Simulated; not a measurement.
**Bands of MoN**

```
CELL_PARAMETERS angstrom
2.97150 0.00000 0.00000
-1.48575 2.57340 0.00000
0.00000 0.00000 6.21793
ATOMIC_POSITIONS crystal
Mo 0.33333 0.66667 0.02858
Mo 0.66667 0.33333 0.52858
N 0.33333 0.66667 0.34742
N 0.66667 0.33333 0.84742
```

Atom numbers follow the list: Mo1, Mo2, N3, N4.

The cell was built from the wurtzite type and relaxed in the same program, and has space group P6_3mc; it needn't be a known or the stable phase.

Level of theory: DFT, PBE, all-electron LAPW, scalar-relativistic.

Sampling and basis: a Γ-centred 13×13×7 k mesh, Fermi–Dirac smearing of 0.05 eV, basis error target 0.5 meV/atom, no spin polarisation.

Points in fractions of the reciprocal vectors of this cell: Γ (0, 0, 0), M (0.5, 0, 0), K (0.333, 0.333, 0), A (0, 0, 0.5), L (0.5, 0, 0.5), H (0.333, 0.333, 0.5). The path joins them by straight lines in the order Γ–M–K–Γ–A–L–H–A–L; legs that retrace an earlier one aren't tabulated. Energies are in eV from the Fermi level.

Is there a gap?

none: bands cross the Fermi level, a metal.

List the levels between -5 and 3.5 eV at the symmetry points.


Γ: -4.32 (×2), -1.60, -0.73 (×2), -0.03, 0.66 (×2), 1.97 (×2)
M: -4.61, -3.48, -3.11, -0.57, 0.29, 1.34, 1.71, 2.11, 2.56, 3.37, 3.45
K: -4.72 (×2), -1.77, -1.43, -0.37 (×2), 0.82, 2.60 (×2)
A: -4.74 (×4), -0.18 (×4), -0.15 (×2)
L: -4.61 (×2), -1.67 (×2), 1.02 (×2), 2.01 (×2), 3.45 (×2)
H: -4.30 (×2), -1.62 (×2), -0.48 (×2), 2.18 (×2), 2.77 (×2)

Run time: the run behind this (4 atoms in its input) took 4.5 min (wall time) on one thread (processor not recorded). Launch command: `dft run input.yaml --threads 1 --pin off --max-ram 3072MiB --backend cpu --events-out ev --progress --plain --runs-dir out`. The program was a development build.
